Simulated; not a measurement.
input.yaml

```yaml
crystal:
  lattice:
    - [14.0, 0.0, 0.0]
    - [0.0, 14.4, 0.0]
    - [0.0, 0.0, 14.8]
  atoms:
    - { symbol: Au, position: [0.5, 0.5, 0.5], spin: 1.0 }
  symmetry: { detect: false, time_reversal: true }
hamiltonian:
  xc: pbe
  pseudopotentials:
    kind: paw
    paw:
      Au: "pseudopotentials/Au.paw"
basis:
  ecutwfc: 420
  fft_grid_basis: typed
kpoints:
  mp_grid: { grid: [1, 1, 1], shift: [0, 0, 0] }
magnetization:
  spin_polarized: true
scf:
  occupations: { method: fermi_dirac, width: 0.01 }
```

and its output:

```
Engine: dft, x86_64-unknown-linux-gnu
Pseudopotentials: kind: paw
Pseudopotential: Au, paw, valence charge 19, recommended cutoff 420 eV (normal) 
Functional definition: PBE
  parameter kappa = 0.804
  parameter beta = 0.06672455060314922
  exchange = pbe_x(kappa = kappa, mu = beta*pi^2/3)
  correlation = pbe_c(beta = beta)
Crystal: 1 atoms, lattice volume = 2983.680 Å³
Basis set: ecut = 420 eV, 58327 PW (Γ)
Bands: 14, of which v1, the nominal top of the filled ones, is band 10 counted from 1 (9 counted from 0)
Symmetry: 1 space group operations
k-points: 1
Non-local potential: Au, projectors of the file, l = 0: 3, l = 1: 2, l = 2: 2, l = 3: 1
PAW form: soft (Blöchl's): semilocal exchange-correlation on the pseudo side does not see the compensation charge
PAW one-centre angular grid: Au, 590 points (default); XC on 64 Gauss nodes
Initial density: superposition of atomic densities (neutral atoms: chi_scale 0, normalization atom)
Starting moments: Σ|m| = 1 μB on 1 of 1 site
Initial wavefunctions: pseudopotential atomic-orbital guess
Functional: x = pbe(κ = 0.804, μ = 0.2195149727645171), c = pbe(β = 0.06672455060314922)
iter 1 solved again at ethr=2.44e-7 eV; its pass at ethr=3.10e-3 eV (dr2=4.64e-5 eV) is discarded
SCF iter   1: F=—  HF=-13146.080328 eV  |F-HF|=—  |Δ(HF+E_count)|=         —  Δρ=3.91e-3 (↑3.91e-3 ↓3.91e-3)  dr2=4.97e-5  dr2_m=4.19e-1  M=1.000 μB ∫|m|=1.000 μB  β_m=0.30  ethr=2.44e-7  ⟨swp⟩=5.0  Hψ=267  notcnv=0
spin=Collinear: Resta preconditioning applied to the charge; magnetization (m = ρ↑ − ρ↓) channel mixes plain (no charge-response kernel on spin).
SCF iter   2: F=—  HF=-13146.170177 eV  |F-HF|=—  |Δ(HF+E_count)|=   8.98e-2  Δρ=2.91e-3 (↑2.90e-3 ↓2.91e-3)  dr2=2.31e-5  dr2_m=2.31e-1  M=1.000 μB ∫|m|=1.001 μB  β_m=0.30  ethr=2.44e-7  ⟨swp⟩=4.0  Hψ=78  notcnv=0
spin-set hold released at iteration 2 (site moments show no strong build): the magnetisation degrees of freedom join the quasi-Newton model from the next iteration; the mixer history was kept
SCF iter   3: F=—  HF=-13146.219889 eV  |F-HF|=—  |Δ(HF+E_count)|=   4.97e-2  Δρ=2.16e-3 (↑2.16e-3 ↓2.15e-3)  dr2=6.54e-6  dr2_m=1.27e-1  M=1.000 μB ∫|m|=1.011 μB  β_m=0.06  ethr=1.22e-7  ⟨swp⟩=3.0  Hψ=76  notcnv=0
SCF iter   4: F=—  HF=-13146.241590 eV  |F-HF|=—  |Δ(HF+E_count)|=   2.17e-2  Δρ=1.74e-3 (↑1.74e-3 ↓1.73e-3)  dr2=1.42e-5  dr2_m=8.22e-2  M=1.000 μB ∫|m|=1.019 μB  β_m=0.32  ethr=3.44e-8  ⟨swp⟩=3.0  Hψ=79  notcnv=0
SCF iter   5: F=—  HF=-13146.279851 eV  |F-HF|=—  |Δ(HF+E_count)|=   3.83e-2  Δρ=3.58e-4 (↑3.57e-4 ↓3.58e-4)  dr2=1.77e-5  dr2_m=3.48e-3  M=1.000 μB ∫|m|=1.057 μB  β_m=0.55  ethr=3.44e-8  ⟨swp⟩=5.5  Hψ=98  notcnv=0
SCF iter   6: F=—  HF=-13146.281666 eV  |F-HF|=—  |Δ(HF+E_count)|=   1.81e-3  Δρ=2.40e-5 (↑1.46e-5 ↓2.40e-5)  dr2=3.89e-6  dr2_m=6.57e-6  M=1.000 μB ∫|m|=1.068 μB  β_m=0.73  ethr=3.44e-8  ⟨swp⟩=3.0  Hψ=67  notcnv=0
SCF iter   7: F=—  HF=-13146.281687 eV  |F-HF|=—  |Δ(HF+E_count)|=   2.14e-5  Δρ=7.63e-6 (↑7.63e-6 ↓6.56e-6)  dr2=6.19e-6  dr2_m=1.44e-7  M=1.000 μB ∫|m|=1.068 μB  β_m=0.59  ethr=2.05e-8  ⟨swp⟩=3.0  Hψ=57  notcnv=0
SCF iter   8: F=—  HF=-13146.281686 eV  |F-HF|=—  |Δ(HF+E_count)|=   1.37e-6  Δρ=8.00e-7 (↑8.00e-7 ↓7.76e-7)  dr2=1.38e-8  dr2_m=1.50e-8  M=1.000 μB ∫|m|=1.068 μB  β_m=0.66  ethr=5.26e-10  ⟨swp⟩=2.0  Hψ=100  notcnv=0
SCF iter   9: F=—  HF=-13146.281686 eV  |F-HF|=—  |Δ(HF+E_count)|=   5.56e-8  Δρ=3.10e-7 (↑3.10e-7 ↓1.66e-7)  dr2=7.83e-10  dr2_m=1.41e-9  M=1.000 μB ∫|m|=1.068 μB  β_m=0.83  ethr=7.24e-11  ⟨swp⟩=2.0  Hψ=55  notcnv=0
SCF iter  10: F=-13146.281686 eV  HF=-13146.281686 eV  |F-HF|=6.00e-11  |Δ(HF+E_count)|=   5.19e-9  Δρ=1.96e-8 (↑1.96e-8 ↓1.42e-8)  dr2=1.32e-11  dr2_m=4.12e-12  M=1.000 μB ∫|m|=1.068 μB  ethr=4.12e-12  ⟨swp⟩=2.5  Hψ=60  notcnv=0
SCF 1 converged in 10 iterations: F = -13146.281686 eV  dr2 = 1.32e-11
iteration 10: the least curvature of the free energy that was read at this close is 0.718 (0.889 in the run's own bands): not negative
SCF converged after 10 iterations
Magnetization: 1.0000 μB (10.0000 up, 9.0000 down)
Absolute magnetization: 1.0580 μB (∫|ρ↑−ρ↓|, with the PAW one-centre terms)
Spin contamination: 0.0012 ħ² per cell (⟨S²⟩ above its minimum at these occupations)
Per-site moments (μB) at R_I (Å): [(0.999991489255238, 5.775)]
Free energy (F): -13146.281686 eV
Harris-Foulkes:  -13146.281686 eV  (|F-HF|=6.00e-11)
Internal energy: -13146.281686 eV  (E = F + TS)
E sigma→0 (E₀):  -13146.281686 eV
Fermi energy:    -5.571602 eV
--- Per-component energies (eV) ---
  E_band       = -646.197726
  E_kinetic    = 607.938417
  E_local      = -6075.922915  (includes V_loc(G=0)·N_el)
  E_nonlocal   = 77.149594
  E_hartree    = 2690.622113
  E_xc         = -224.719439
  E_vxc        = -270.329904  (∫ρ·V_xc dr)
  E_paw        = -9709.501344  (= ΣΔE_a)
  E_vpaw       = -366.278782  (= ΣTr[D̂ρ^β])
  E_aug_tail   = 0.001440  (compensation charges beyond the density's cutoff)
  E_ewald      = -511.849552
  E_smearing   = -0.000000  (= −TS)
  E_closure    = -0.000000  (closes the sum)
  Σ components = -13146.281686   (vs F -13146.281686, Δ=0.00e0)
--- Band table (eV) ---
  k-point 0 ↑: bands = ["-108.0177", "-59.5431", "-59.5431", "-59.5431", "-6.8490", "-6.8490", "-6.8490", "-6.8490", "-6.8490", "-5.9292", "-0.8459", "-0.8447", "-0.8431", "-0.0335"]
  k-point 0 ↓: bands = ["-108.0066", "-59.5207", "-59.5207", "-59.5207", "-6.5616", "-6.5616", "-6.5616", "-6.5616", "-6.5616", "-5.2140", "-0.2733", "-0.2706", "-0.2674", "0.0992"]
```

The run behind this took 23 s of wall time on 2 threads (processor not recorded). The program was a development build.
